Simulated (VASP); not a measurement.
# BeSe (F-43m) in VASP: band structure with PBEsol

Aim: the band structure of BeSe with PBEsol.

Program: VASP 6.6.1. These are calculated values, not measurements. Logs are shortened: lines on timing, memory, paths and dates and some standing lists are left out, and cuts for length are marked.

**1. The crystal as given**

Symmetry: F-43m, No. 216, cubic system. The conventional cell has a = 5.135 Å, b = 5.135 Å, c = 5.135 Å, α = 90.00°, β = 90.00°, γ = 90.00°. Be (site symmetry -43m) has 4 Se at 2.22 Å as nearest neighbours. Se (site symmetry -43m) is surrounded by 4 Be at 2.22 Å.

The cell was built by a generator and needn't be a form met in nature.

**2. Band structure, PBEsol**

Input file INCAR:

```
PREC = Accurate
ENCUT = 520
EDIFF = 1E-6
ISMEAR = 0
SIGMA = 0.03
LREAL = F
LASPH = T
NELM = 80
ALGO = Fast
ISIF = 2
LWAVE = F
LCHARG = F
GGA = PS
NBANDS = 11
ICORELEVEL = 1
```

Input file KPOINTS:

```
Automatic mesh
0
Gamma
  10 10 10
```

Input file POSCAR:

```
BeSe                                    
1.0
    0.0000000000      2.5674337309      2.5674337309
    2.5674337309      0.0000000000      2.5674337309
    2.5674337309      2.5674337309      0.0000000000
  Be              Se            
     1     1
Direct
     0.0000000000000000    0.0000000000000000    0.0000000000000000
     0.2500000000000000    0.2500000000000000    0.2500000000000000
```

Input file KPOINTS_OPT:

```
explicit points
159
Reciprocal
 0.0000000000  0.0000000000  0.0000000000 1
 0.0357142857  0.0000000000  0.0357142857 1
 0.0714285714  0.0000000000  0.0714285714 1
 0.1071428571  0.0000000000  0.1071428571 1
 0.1428571429  0.0000000000  0.1428571429 1
 0.1785714286  0.0000000000  0.1785714286 1
[... 151 lines left out ...]
 0.4250000000  0.0000000000  0.4250000000 1
 0.4500000000  0.0000000000  0.4500000000 1
```

Potentials or basis: VASP PAW PBE potentials, release 64 (Be, Se).

Run with:

```
$ cat potpaw_PBE.64/Be/POTCAR potpaw_PBE.64/Se/POTCAR > POTCAR
$ mpirun -np 1 vasp_std > vasp.out
```

OUTCAR:

```text
PREC = Accurate
   ENCUT = 520
   EDIFF = 1E-6
   ISMEAR = 0
   LREAL = F
   LASPH = T
   NELM = 80
   ISIF = 2
   GGA = PS

 ion  position               nearest neighbor table
   1  0.000  0.000  0.000-   2 2.22   2 2.22   2 2.22   2 2.22
   2  0.250  0.250  0.250-   1 2.22   1 2.22   1 2.22   1 2.22

  LATTYP: Found a face centered cubic cell.
 ALAT       =     5.1348674618

  Lattice vectors:

 A1 = (   0.0000000000,   2.5674337309,   2.5674337309)
 A2 = (   2.5674337309,   0.0000000000,   2.5674337309)
 A3 = (   2.5674337309,   2.5674337309,   0.0000000000)

Analysis of symmetry for initial positions (statically):
=====================================================================
 Subroutine PRICEL returns:
 Original cell was already a primitive cell.

 Routine SETGRP: Setting up the symmetry group for a
 face centered cubic supercell.

 Subroutine GETGRP returns: Found 24 space group operations
 (whereof 24 operations were pure point group operations)
 out of a pool of 48 trial point group operations.

The static configuration has the point symmetry T_d .

Analysis of symmetry for dynamics (positions and initial velocities):
=====================================================================
 Subroutine PRICEL returns:
 Original cell was already a primitive cell.

 Routine SETGRP: Setting up the symmetry group for a
 face centered cubic supercell.

 Subroutine GETGRP returns: Found 24 space group operations
 (whereof 24 operations were pure point group operations)
 out of a pool of 48 trial point group operations.

The dynamic configuration has the point symmetry T_d .

 Subroutine INISYM returns: Found 24 space group operations
 (whereof 24 operations are pure point group operations),
 and found     1 'primitive' translations

----------------------------------------------------------------------------------------

                                     Primitive cell

  volume of cell :      33.8476

  direct lattice vectors                    reciprocal lattice vectors
     0.000000000  2.567433731  2.567433731    -0.194746993  0.194746993  0.194746993
     2.567433731  0.000000000  2.567433731     0.194746993 -0.194746993  0.194746993
     2.567433731  2.567433731  0.000000000     0.194746993  0.194746993 -0.194746993

  length of vectors
     3.630899603  3.630899603  3.630899603     0.337311687  0.337311687  0.337311687

  position of ions in fractional coordinates (direct lattice)
     0.000000000  0.000000000  0.000000000
     0.250000000  0.250000000  0.250000000

  ion indices of the primitive-cell ions
   primitive index   ion index
                 1           1
                 2           2

----------------------------------------------------------------------------------------

 KPOINTS: Automatic mesh

Automatic generation of k-mesh.
 Grid dimensions read from file:
 generate k-points for:   10   10   10

 Generating k-lattice:

  Cartesian coordinates                     Fractional coordinates (reciprocal lattice)
    -0.019474699  0.019474699  0.019474699     0.100000000  0.000000000  0.000000000
     0.019474699 -0.019474699  0.019474699     0.000000000  0.100000000  0.000000000
     0.019474699  0.019474699 -0.019474699     0.000000000  0.000000000  0.100000000

  Length of vectors
     0.033731169  0.033731169  0.033731169

  Shift w.r.t. Gamma in fractional coordinates (k-lattice)
     0.000000000  0.000000000  0.000000000

 Subroutine IBZKPT returns following result:
 ===========================================

 Found     47 irreducible k-points:

 Following reciprocal coordinates:
            Coordinates               Weight
  0.000000  0.000000  0.000000      1.000000
  0.100000  0.000000  0.000000      8.000000
  0.200000  0.000000  0.000000      8.000000
  0.300000  0.000000  0.000000      8.000000
  0.400000  0.000000  0.000000      8.000000
  0.500000  0.000000  0.000000      4.000000
[... 16 lines left out ...]
  0.300000  0.300000  0.000000      6.000000
  0.400000  0.300000  0.000000     24.000000
 [... further k-points ...]
   k-points           NKPTS =     47   k-points in BZ     NKDIM =     47   number of bands    NBANDS=     11
   number of dos      NEDOS =    301   number of ions     NIONS =      2
   total plane-waves  NPLWV =  21952
   dimension x,y,z NGX =    28 NGY =   28 NGZ =   28
   dimension x,y,z NGXF=    56 NGYF=   56 NGZF=   56
   ions per type =               1   1
   NGX,Y,Z   is equivalent  to a cutoff of  12.82, 12.82, 12.82 a.u.
   NGXF,Y,Z  is equivalent  to a cutoff of  25.64, 25.64, 25.64 a.u.
 SYSTEM =  unknown system
   PREC   = accura    normal or accurate (medium, high low for compatibility)
   ISTART =      0    job   : 0-new  1-cont  2-samecut
   ICHARG =      2    charge: 1-file 2-atom 10-const
   ISPIN  =      1    spin polarized calculation?
   LNONCOLLINEAR =      F non collinear calculations
   LSORBIT =      F    spin-orbit coupling
   LASPH  =      T    aspherical Exc in radial PAW
   ENCUT  =  520.0 eV  38.22 Ry    6.18 a.u.   6.75  6.75  6.75*2*pi/ulx,y,z
   NELM   =     80;   NELMIN=  2; NELMDL= -5     # of ELM steps
   EDIFF  = 0.1E-05   stopping-criterion for ELM
   LREAL  =      F    real-space projection
   EDIFFG = 0.1E-04   stopping-criterion for IOM
   NSW    =      0    number of steps for IOM
   IBRION =     -1    ionic relax: 0-MD 1-quasi-New 2-CG
   NFREE  =      0    steps in history (QN), initial steepest desc. (CG)
   ISIF   =      2    stress and relaxation
   ISYM   =      2    0-nonsym 1-usesym 2-fastsym
   POTIM  = 0.5000    time-step for ionic-motion
   TEBEG  =    0.0;   TEEND  =   0.0 temperature during run
   PSTRESS=    0.0 pullay stress
   NELECT =       8.0000    total number of electrons
   NUPDOWN=      -1.0000    fix difference up-down
   EMIN   =  10.00;   EMAX   =-10.00  energy-range for DOS
   EFERMI =   0.00;   METHOD = LEGACY
   ISMEAR =     0;   SIGMA  =   0.03  broadening in eV -4-tet -1-fermi 0-gaus
   EFERMI_NEDOS =   21; number of points for ismear=-14 and -15
   IALGO  =     68    algorithm
   IMIX   =      4    mixing-type and parameters
     AMIX     =   0.40;   BMIX     =  1.00
     AMIX_MAG =   1.60;   BMIX_MAG =  1.00
  volume/ion in A,a.u.               =      16.92       114.21
  Fermi-wavevector in a.u.,A,eV,Ry     =   1.012190  1.912763 13.939571  1.024530
  Thomas-Fermi vector in A             =   2.145285
   LORBIT       =      0    0 simple, 1 ext, 2 COOP (PROOUT), +10 PAW based schemes
   GGA     = PS    functional components
   LHFCALC =     F    Hartree Fock is set to
   AEXX    =    0.0000 exact exchange contribution
   IVDW    =     0    specifies the selected vdW correction
   LEPSILON=     F    determine dielectric tensor
   LRPA    =     F    only Hartree local field effects (RPA)
 non-spin polarized calculation
 RMM-DIIS sequential band-by-band and
 Gauss-broadening in eV      SIGMA  =   0.03
  energy-cutoff  :      520.00
  volume of cell :       33.85
 maximum number of plane-waves:       941
   NGX = 13   NGY = 13   NGZ = 13

 number of electron       7.9999999 magnetization

 Free energy of the ion-electron system (eV)
  ---------------------------------------------------
  ext. energy  EPLUGINS =         0.00000000
  ---------------------------------------------------
  free energy    TOTEN  =        -9.44999746 eV

  energy without entropy =       -9.44999746  energy(sigma->0) =       -9.44999746

 the core state eigenenergies are
   1-  1s    -96.5441
   2-  1s -12493.1288  2s  -1596.7048  2p  -1403.0436  3s   -203.4868  3p   -142.9610
       3d    -43.1598

 E-fermi :   3.4546     XC(G=0):  -9.6094

 val. band max:        3.3345369359   @ k =   0.0000   0.0000   0.0000
 cond. band min:       5.7935906492   @ k =   0.5000   0.5000   0.0000
 fundamental gap:      2.4590537133
 Fermi energy:         3.4545893760

 k-point     1 :       0.0000    0.0000    0.0000
  band No.  band energies     occupation
      1     -10.5306      2.00000
      2       3.3345      2.00000
      3       3.3345      2.00000
      4       3.3345      2.00000
      5       7.5974      0.00000
      6       8.3097      0.00000
      7       8.3097      0.00000
      8       8.3097      0.00000
      9      15.2508      0.00000
     10      15.8390      0.00000
     11      15.8390      0.00000

 k-point     2 :       0.1000    0.0000    0.0000
  band No.  band energies     occupation
      1     -10.4303      2.00000
      2       2.3982      2.00000
      3       3.1912      2.00000
      4       3.1912      2.00000
      5       7.8148      0.00000
      6       8.5476      0.00000
      7       8.5476      0.00000
      8       9.0442      0.00000
      9      15.0781      0.00000
     10      15.0782      0.00000
     11      15.3705      0.00000

 k-point     3 :       0.2000    0.0000    0.0000
  band No.  band energies     occupation
      1     -10.1460      2.00000
      2       0.7069      2.00000
      3       2.8704      2.00000
      4       2.8704      2.00000
      5       7.7932      0.00000
      6       9.0255      0.00000
      7       9.0255      0.00000
      8      10.7717      0.00000
      9      14.4791      0.00000
     10      14.4791      0.00000
     11      15.3395      0.00000

 k-point     4 :       0.3000    0.0000    0.0000
  band No.  band energies     occupation
      1      -9.7377      2.00000
      2      -0.8804      2.00000
      3       2.5466      2.00000
      4       2.5466      2.00000
      5       7.7073      0.00000
      6       9.2978      0.00000
      7       9.2978      0.00000
      8      12.3323      0.00000
      9      14.8680      0.00000
     10      14.8680      0.00000
     11      15.2202      0.00000

 k-point     5 :       0.4000    0.0000    0.0000
  band No.  band energies     occupation
      1      -9.3387      2.00000
      2      -2.0277      2.00000
      3       2.3239      2.00000
      4       2.3239      2.00000
      5       7.6370      0.00000
      6       9.2879      0.00000
      7       9.2879      0.00000
      8      13.0573      0.00000
      9      15.8809      0.00000
     10      16.2258      0.00000
     11      16.2258      0.00000
[... 211 lines left out ...]
 k-point    21 :      -0.3000    0.2000    0.0000
  band No.  band energies     occupation
      1      -9.2221      2.00000
      2      -1.4205      2.00000
      3       0.4381      2.00000
      4       2.1730      2.00000
      5       8.3312      0.00000
      6      10.2396      0.00000
      7      10.2559      0.00000
      8      12.1672      0.00000
      9      14.0094      0.00000
     10      15.4442      0.00000
     11      18.4057      0.00000

 k-point    22 :      -0.2000    0.2000    0.0000
  band No.  band energies     occupation
      1      -9.5991      2.00000
      2      -0.5703      2.00000
      3       0.9034      2.00000
      4       2.6076      2.00000
      5       8.6261      0.00000
      6       9.6290      0.00000
      7      10.0030      0.00000
      8      11.1112      0.00000
      9      13.3290      0.00000
     10      16.0498      0.00000
     11      17.4169      0.00000

 k-point    23 :       0.3000    0.3000    0.0000
  band No.  band energies     occupation
      1      -9.4717      2.00000
      2      -0.3184      2.00000
      3       1.3100      2.00000
      4       1.3100      2.00000
      5       6.6653      0.00000
      6       8.4780      0.00000
      7      12.2547      0.00000
      8      12.2547      0.00000
      9      14.3682      0.00000
     10      17.6992      0.00000
     11      18.0874      0.00000

 k-point    24 :       0.4000    0.3000    0.0000
  band No.  band energies     occupation
      1      -9.1570      2.00000
      2      -1.0051      2.00000
      3       0.8154      2.00000
      4       1.0876      2.00000
      5       6.6659      0.00000
      6       8.3890      0.00000
      7      12.5676      0.00000
      8      12.8149      0.00000
      9      15.9755      0.00000
     10      18.0023      0.00000
     11      18.4350      0.00000

 [... further k-points ...]

------------------------ aborting loop because EDIFF is reached ----------------------------------------

  FORCE on cell =-STRESS in cart. coord.  units (eV):
  Direction    XX          YY          ZZ          XY          YZ          ZX
  --------------------------------------------------------------------------------------
  -------------------------------------------------------------------------------------
  Total        0.0025503      0.0025503      0.0025503     -0.0000000     -0.0000000      0.0000000
  in kB        0.1207173      0.1207173      0.1207173     -0.0000000     -0.0000000      0.0000000
  external PRESSURE =       0.1207173 kB  Pullay stress =       0.0000000 kB

 VOLUME and BASIS-vectors are now :
 -----------------------------------------------------------------------------
  energy-cutoff  :      520.00
  volume of cell :       33.85
      direct lattice vectors                 reciprocal lattice vectors
     0.000000000  2.567433731  2.567433731    -0.194746993  0.194746993  0.194746993
     2.567433731  0.000000000  2.567433731     0.194746993 -0.194746993  0.194746993
     2.567433731  2.567433731  0.000000000     0.194746993  0.194746993 -0.194746993

 POSITION                                       TOTAL-FORCE (eV/Angst)
 -----------------------------------------------------------------------------------
      0.00000      0.00000      0.00000        -0.000000     -0.000000     -0.000000
      1.28372      1.28372      1.28372         0.000000      0.000000      0.000000
 -----------------------------------------------------------------------------------
    total drift:                                0.000000      0.000000      0.000000

  FREE ENERGIE OF THE ION-ELECTRON SYSTEM (eV)
  ---------------------------------------------------
  free  energy   TOTEN  =        -9.4499974622 eV

  energy  without entropy=       -9.4499974622  energy(sigma->0) =       -9.44999746
```

Run time: 24 s. Hardware: 1 thread of Intel Xeon Platinum 8488C (Sapphire Rapids), shared host; peak memory 0.17 GiB.

What came out:

```yaml
Free_energy: -9.4500 eV
Pressure: 0.0 GPa
Band_gap_on_the_k_mesh: 2.46 eV, indirect (least direct gap 4.26 eV)
Band_gap_along_the_path: 2.46 eV, indirect (least direct gap 4.26 eV)
```

Levels at the corners of the path, in eV from the valence-band top:
```tsv
point	band 2	band 3	band 4	band 5	band 6	band 7
Γ	0.00	0.00	0.00	4.26	4.98	4.98
X	-5.14	-2.70	-2.70	2.46	4.12	11.73
X	-5.14	-2.70	-2.70	2.46	4.12	11.73
W	-4.44	-3.88	-3.37	6.02	7.08	7.28
W	-4.44	-3.88	-3.37	6.02	7.08	7.28
K	-4.70	-4.10	-2.25	3.62	6.76	9.69
K	-4.70	-4.10	-2.25	3.62	6.76	9.69
Γ	0.00	0.00	0.00	4.26	4.98	4.98
Γ	0.00	0.00	0.00	4.26	4.98	4.98
L	-5.79	-1.09	-1.09	4.28	5.91	5.91
L	-5.79	-1.09	-1.09	4.28	5.91	5.91
U	-4.70	-4.10	-2.25	3.62	6.76	9.69
U	-4.70	-4.10	-2.25	3.62	6.76	9.69
W	-4.44	-3.88	-3.37	6.02	7.08	7.28
W	-4.44	-3.88	-3.37	6.02	7.08	7.28
L	-5.79	-1.09	-1.09	4.28	5.91	5.91
L	-5.79	-1.09	-1.09	4.28	5.91	5.91
K	-4.70	-4.10	-2.25	3.62	6.76	9.69
U	-4.70	-4.10	-2.25	3.62	6.76	9.69
X	-5.14	-2.70	-2.70	2.46	4.12	11.73
```

Core levels (eV, on the scale of the bands):
```tsv
atom	levels
1 Be	1s -96.5
2 Se	1s -12493.1, 2s -1596.7, 2p -1403.0, 3s -203.5, 3p -143.0, 3d -43.2
```

Caveat: the PAW data sets were made with another functional, which shifts forces and pressure a little. PBEsol gaps usually lie below the measured ones, often by a third to a half.
